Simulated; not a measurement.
**ThSb, relaxed from a wurtzite start to space group P6_3/mmc (read at 0.02 Å)**

Level of theory: DFT, PBE, scalar-relativistic, no spin polarisation; plane waves to 420 eV with PAW datasets, 8×8×6 k-mesh, Gaussian smearing of 0.05 eV. The datasets are the program's generated set soft_2.

```
CELL_PARAMETERS angstrom
5.42897 0.00000 0.00000
-2.71448 4.70162 0.00000
0.00000 0.00000 6.27845
ATOMIC_POSITIONS crystal
Th 0.66667 0.33333 0.06260
Th 0.33333 0.66667 0.56260
Sb 0.66667 0.33333 0.56260
Sb 0.33333 0.66667 0.06260
```

This is a trial structure; measured cells of the compound in the Crystallography Open Database are in space group Fm-3m (rock salt).

The cell is relaxed to zero pressure at this level.

Path: Γ–M–K–Γ–A–L–H–A | L–M | H–K, with Γ = (0.000, 0.000, 0.000), M = (0.500, 0.000, 0.000), K = (0.333, 0.333, 0.000), A = (0.000, 0.000, 0.500), L = (0.500, 0.000, 0.500), H = (0.333, 0.333, 0.500) in reciprocal vectors of the calculation's cell.

Levels between -5 and 2 eV from the Fermi level at the path's named points:
```tsv
point	below E_F (eV)	above E_F (eV)
Γ	-2.78 -2.78 -2.70 -2.70 -1.94 -1.12 -0.44 -0.44	0.05 0.86 0.86 1.09 1.11 1.19 1.22 1.27 1.27 1.29 1.47 1.47 1.60 1.60
M	-3.35 -2.78 -2.08 -2.05 -1.97 -1.69 -0.79 -0.08	0.02 0.73 1.01 1.09 1.12 1.18 1.19 1.21 1.22 1.29 1.40 1.43 1.55 1.56 1.73 1.95
K	-3.06 -3.06 -2.26 -1.99 -1.99 -1.31 -1.23 -0.47	0.76 0.76 0.96 1.01 1.01 1.19 1.19 1.21 1.21 1.34 1.34 1.39 1.39 1.50 1.98 1.98
A	-3.44 -3.44 -2.97 -2.97 -2.97 -2.97	0.52 0.52 0.71 0.71 0.71 0.71 1.24 1.24 1.31 1.31 1.38 1.38 1.38 1.38
L	-4.16 -4.16 -2.61 -2.61 -2.23 -2.23	0.27 0.27 0.69 0.69 0.87 0.87 0.92 0.92 1.32 1.32 1.33 1.33 1.41 1.41 1.60 1.60 1.80 1.80
H	-4.20 -4.20 -2.55 -2.55 -2.27 -2.27	0.00 0.00 0.66 0.66 0.99 0.99 0.99 0.99 1.34 1.34 1.34 1.34 1.43 1.43 1.46 1.46
```

Problem. By these bands, is it a metal or an insulator, and if it has a gap, where are the band edges on this path?

Solution. A metal: bands cross the Fermi level.

A formal count (Th⁴⁺, Sb³⁻) leaves 1 electron a formula unit beyond the anions' closed shells. It goes into the bands above the anion p states, which fits the metal found.

These numbers lack spin–orbit coupling.

Run time: the PBE single point behind this (4 atoms in its input) took 38 s of wall time on 2 threads of Arm Neoverse V2, with a peak memory of 0.79 GiB. Launch command: `dft run input.yaml --threads 2 --pin off --max-ram 3072MiB --backend cpu --events-out ev --progress --plain --runs-dir out`. The host was shared, so the time is rough. The program was a development build.
